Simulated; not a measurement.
Input

```yaml
crystal:
  lattice:
    - [14.0, 0.0, 0.0]
    - [0.0, 14.4, 0.0]
    - [0.0, 0.0, 14.8]
  atoms:
    - { symbol: Al, position: [0.5, 0.5, 0.5], spin: 1.0 }
  symmetry: { detect: false, time_reversal: true }
hamiltonian:
  xc: r2scan
  pseudopotentials:
    kind: paw
    paw:
      Al: "pseudopotentials/Al.paw"
basis:
  ecutwfc: 500
  fft_grid_basis: typed
kpoints:
  mp_grid: { grid: [1, 1, 1], shift: [0, 0, 0] }
magnetization:
  spin_polarized: true
scf:
  occupations: { method: fermi_dirac, width: 0.01 }
output:
  write_density: true
  write_potential: true
  elf: true
  volumetric_format: npy
```

and its output:

```
Engine: dft, aarch64-unknown-linux-gnu
Pseudopotentials: kind: paw
Pseudopotential: Al, paw, valence charge 3, recommended cutoff 500 eV (meta_gga) 
Functional definition: r2SCAN
  parameter k0 = 0.174
  parameter k1 = 0.065
  parameter a1 = 4.9479
  exchange = r2scan_x(k0 = k0, k1 = k1, a1 = a1)
  correlation = r2scan_c
Crystal: 1 atoms, lattice volume = 2983.680 Å³
Basis set: ecut = 500 eV, 75747 PW (Γ), exchange–correlation on 432×432×432 points (64 copies of the dense FFT grid, shifted against one another)
Bands: 6, of which v1, the nominal top of the filled ones, is band 2 counted from 1 (1 counted from 0)
Symmetry: 1 space group operations
k-points: 1
Non-local potential: Al, projectors of the file, l = 0: 2, l = 1: 2, l = 2: 1
PAW form: soft (Blöchl's): semilocal exchange-correlation on the pseudo side does not see the compensation charge
PAW frozen core: Al, regenerated for the run's functional (the file was generated under x = pbe(κ = 0.804, μ = 0.2195149727645171), c = pbe(β = 0.06672455060314922))
PAW one-centre angular grid: Al, 302 points (default); XC on 160 Gauss nodes
Initial density: superposition of atomic densities (neutral atoms: chi_scale 0, normalization atom)
Starting moments: Σ|m| = 1 μB on 1 of 1 site
Initial wavefunctions: pseudopotential atomic-orbital guess
Functional: x = r2scan, c = r2scan; τ floored in thin density (d = 2e-4 eV/Å³)
iter 1 solved again at ethr=5.13e-5 eV; its pass at ethr=3.10e-3 eV (dr2=1.54e-3 eV) is discarded
SCF iter   1: F=—  HF=-536.514647 eV  |F-HF|=—  |Δ(HF+E_count)|=         —  Δρ=5.15e-4 (↑5.15e-4 ↓3.71e-4)  dr2=1.60e-3  dr2_τ=1.43e-4  dr2_m=5.26e-3  M=1.000 μB ∫|m|=1.000 μB  β_m=0.30  ethr=5.13e-5  ⟨swp⟩=4.5  Hψ=152  notcnv=0
spin=Collinear: Resta preconditioning applied to the charge; magnetization (m = ρ↑ − ρ↓) channel mixes plain (no charge-response kernel on spin).
SCF iter   2: F=—  HF=-536.532970 eV  |F-HF|=—  |Δ(HF+E_count)|=   1.83e-2  Δρ=3.85e-4 (↑3.85e-4 ↓3.01e-4)  dr2=6.01e-4  dr2_τ=1.34e-5  dr2_m=3.16e-3  M=1.000 μB ∫|m|=1.000 μB  β_m=0.30  ethr=5.13e-5  ⟨swp⟩=9.0  Hψ=50  notcnv=0  κ⁻¹=1.0e0(r=1)
spin-set hold released at iteration 2 (site moments show no strong build): the magnetisation degrees of freedom join the quasi-Newton model from the next iteration; the mixer history was kept
SCF iter   3: F=—  HF=-536.545825 eV  |F-HF|=—  |Δ(HF+E_count)|=   1.29e-2  Δρ=2.89e-4 (↑2.89e-4 ↓2.49e-4)  dr2=6.78e-4  dr2_τ=7.27e-6  dr2_m=1.92e-3  M=1.000 μB ∫|m|=1.000 μB  β_m=1.20  ethr=2.00e-5  ⟨swp⟩=7.5  Hψ=50  notcnv=0  defer=1  κ⁻¹=1.4e-1(r=2)
SCF iter   4: F=—  HF=-536.569068 eV  |F-HF|=—  |Δ(HF+E_count)|=   2.32e-2  Δρ=7.38e-4 (↑7.38e-4 ↓2.69e-5)  dr2=3.65e-2  dr2_τ=1.43e-5  dr2_m=3.63e-3  M=1.000 μB ∫|m|=1.000 μB  β_m=1.20  ethr=2.00e-5  ⟨swp⟩=5.5  Hψ=50  notcnv=0  defer=1  κ⁻¹=2.2e-3(r=3)
...
SCF iter  47: F=-536.820372 eV  HF=-536.820381 eV  |F-HF|=8.88e-6  |Δ(HF+E_count)|=   9.37e-6  Δρ=4.19e-7 (↑4.19e-7 ↓2.01e-7)  dr2=2.22e-8  dr2_τ=8.12e-12  dr2_m=7.44e-10  M=1.000 μB ∫|m|=1.088 μB  β_m=1.20  ethr=8.92e-10  ⟨swp⟩=20.0  Hψ=144  notcnv=0  κ⁻¹=2.9e-3(r=8)
SCF iter  48: F=-536.820373 eV  HF=-536.820380 eV  |F-HF|=6.85e-6  |Δ(HF+E_count)|=   7.73e-7  Δρ=6.20e-7 (↑6.20e-7 ↓1.83e-7)  dr2=3.66e-8  dr2_τ=1.63e-11  dr2_m=2.31e-9  M=1.000 μB ∫|m|=1.088 μB  β_m=1.20  ethr=7.40e-10  ⟨swp⟩=19.0  Hψ=138  notcnv=0  κ⁻¹=3.4e-3(r=8)
SCF iter  49: F=-536.820374 eV  HF=-536.820378 eV  |F-HF|=4.23e-6  |Δ(HF+E_count)|=   1.56e-6  Δρ=5.81e-7 (↑5.81e-7 ↓1.81e-7)  dr2=3.32e-8  dr2_τ=1.50e-11  dr2_m=1.92e-9  M=1.000 μB ∫|m|=1.088 μB  β_m=1.20  ethr=7.40e-10  ⟨swp⟩=13.0  Hψ=108  notcnv=0  κ⁻¹=1.5e-4(r=8)
SCF iter  50: F=-536.820374 eV  HF=-536.820379 eV  |F-HF|=5.19e-6  |Δ(HF+E_count)|=   4.28e-7  Δρ=5.25e-7 (↑5.25e-7 ↓1.86e-7)  dr2=2.95e-8  dr2_τ=1.31e-11  dr2_m=1.55e-9  M=1.000 μB ∫|m|=1.088 μB  β_m=1.20  ethr=7.40e-10  ⟨swp⟩=16.0  Hψ=121  notcnv=0  κ⁻¹=1.6e-4(r=8)
SCF iter  51: F=-536.820366 eV  HF=-536.820390 eV  |F-HF|=2.41e-5  |Δ(HF+E_count)|=   1.17e-5  Δρ=5.83e-7 (↑5.83e-7 ↓1.83e-7)  dr2=3.41e-8  dr2_τ=1.71e-11  dr2_m=2.20e-9  M=1.000 μB ∫|m|=1.088 μB  β_m=1.20  ethr=7.40e-10  ⟨swp⟩=17.0  Hψ=127  notcnv=0  κ⁻¹=3.2e-4(r=8)
SCF iter  52: F=-536.820359 eV  HF=-536.820402 eV  |F-HF|=4.25e-5  |Δ(HF+E_count)|=   1.14e-5  Δρ=4.95e-7 (↑4.95e-7 ↓1.86e-7)  dr2=2.41e-8  dr2_τ=2.35e-11  dr2_m=1.55e-9  M=1.000 μB ∫|m|=1.088 μB  β_m=1.20  ethr=7.40e-10  ⟨swp⟩=18.5  Hψ=133  notcnv=0  κ⁻¹=2.9e-4(r=8)
SCF iter  53: F=-536.820367 eV  HF=-536.820389 eV  |F-HF|=2.23e-5  |Δ(HF+E_count)|=   1.25e-5  Δρ=5.92e-7 (↑5.92e-7 ↓1.69e-7)  dr2=3.40e-8  dr2_τ=2.82e-11  dr2_m=2.58e-9  M=1.000 μB ∫|m|=1.088 μB  β_m=1.20  ethr=7.40e-10  ⟨swp⟩=21.0  Hψ=149  notcnv=0  κ⁻¹=2.3e-4(r=8)
SCF iter  54: F=-536.820365 eV  HF=-536.820392 eV  |F-HF|=2.66e-5  |Δ(HF+E_count)|=   2.39e-6  Δρ=4.02e-7 (↑4.02e-7 ↓1.58e-7)  dr2=1.38e-8  dr2_τ=3.12e-11  dr2_m=1.16e-9  M=1.000 μB ∫|m|=1.088 μB  β_m=1.20  ethr=7.40e-10  ⟨swp⟩=21.0  Hψ=159  notcnv=0  κ⁻¹=1.9e-4(r=8)
SCF iter  55: F=-536.820364 eV  HF=-536.820394 eV  |F-HF|=3.04e-5  |Δ(HF+E_count)|=   2.26e-6  Δρ=4.75e-7 (↑4.75e-7 ↓1.31e-7)  dr2=2.36e-8  dr2_τ=2.50e-11  dr2_m=1.45e-9  M=1.000 μB ∫|m|=1.088 μB  β_m=1.20  ethr=4.61e-10  ⟨swp⟩=21.0  Hψ=160  notcnv=0  κ⁻¹=1.8e-4(r=8)
SCF iter  56: F=-536.820365 eV  HF=-536.820392 eV  |F-HF|=2.78e-5  |Δ(HF+E_count)|=   1.47e-6  Δρ=3.13e-7 (↑3.13e-7 ↓1.24e-7)  dr2=8.88e-9  dr2_τ=2.13e-11  dr2_m=5.53e-10  M=1.000 μB ∫|m|=1.088 μB  β_m=1.20  ethr=4.61e-10  ⟨swp⟩=17.5  Hψ=125  notcnv=0  κ⁻¹=4.3e-4(r=8)
SCF iter  57: F=-536.820365 eV  HF=-536.820390 eV  |F-HF|=2.44e-5  |Δ(HF+E_count)|=   2.57e-6  Δρ=2.82e-7 (↑2.82e-7 ↓1.18e-7)  dr2=5.27e-9  dr2_τ=1.99e-11  dr2_m=4.61e-10  M=1.000 μB ∫|m|=1.088 μB  β_m=1.20  ethr=2.96e-10  ⟨swp⟩=19.5  Hψ=145  notcnv=0  κ⁻¹=2.0e-3(r=8)
SCF iter  58: F=-536.820370 eV  HF=-536.820385 eV  |F-HF|=1.51e-5  |Δ(HF+E_count)|=   4.95e-6  Δρ=2.34e-7 (↑2.34e-7 ↓6.80e-8)  dr2=3.88e-9  dr2_τ=7.57e-12  dr2_m=3.67e-10  M=1.000 μB ∫|m|=1.088 μB  β_m=1.20  ethr=1.76e-10  ⟨swp⟩=21.0  Hψ=152  notcnv=0  κ⁻¹=4.9e-3(r=8)
SCF iter  59: F=-536.820373 eV  HF=-536.820381 eV  |F-HF|=8.92e-6  |Δ(HF+E_count)|=   3.53e-6  Δρ=2.05e-7 (↑2.05e-7 ↓5.53e-8)  dr2=3.36e-9  dr2_τ=5.17e-12  dr2_m=2.89e-10  M=1.000 μB ∫|m|=1.088 μB  β_m=1.20  ethr=1.29e-10  ⟨swp⟩=19.5  Hψ=136  notcnv=0  κ⁻¹=3.0e-3(r=8)
SCF iter  60: F=-536.820373 eV  HF=-536.820380 eV  |F-HF|=6.70e-6  |Δ(HF+E_count)|=   1.49e-6  Δρ=2.12e-7 (↑2.12e-7 ↓4.41e-8)  dr2=3.18e-9  dr2_τ=3.70e-12  dr2_m=3.15e-10  M=1.000 μB ∫|m|=1.088 μB  β_m=1.20  ethr=1.12e-10  ⟨swp⟩=17.5  Hψ=124  notcnv=0  κ⁻¹=8.8e-4(r=8)
SCF iter  61: F=-536.820375 eV  HF=-536.820379 eV  |F-HF|=4.12e-6  |Δ(HF+E_count)|=   1.16e-6  Δρ=2.38e-7 (↑2.38e-7 ↓3.75e-8)  dr2=3.75e-9  dr2_τ=3.83e-12  dr2_m=4.02e-10  M=1.000 μB ∫|m|=1.088 μB  β_m=1.20  ethr=1.06e-10  ⟨swp⟩=17.0  Hψ=121  notcnv=0  κ⁻¹=7.7e-4(r=8)
SCF iter  62: F=-536.820374 eV  HF=-536.820380 eV  |F-HF|=5.92e-6  |Δ(HF+E_count)|=   8.37e-7  Δρ=8.91e-8 (↑8.91e-8 ↓3.75e-8)  dr2=5.85e-10  dr2_τ=2.57e-12  dr2_m=5.77e-11  M=1.000 μB ∫|m|=1.088 μB  ethr=1.06e-10  ⟨swp⟩=18.0  Hψ=125  notcnv=0
SCF 1 converged in 62 iterations: F = -536.820374 eV  dr2 = 5.85e-10
```

The run was cut off at its time limit.

The run behind this was stopped at its time limit after 19 min of wall time on 4 threads of Arm Neoverse V1, with a peak memory of 5.6 GiB. Launch command: `dft run input.yaml --threads 4 --pin off --max-ram 10240MiB --backend cpu --events-out ev --progress --plain --runs-dir out`. The host was shared, so the time is rough. The program was a development build.
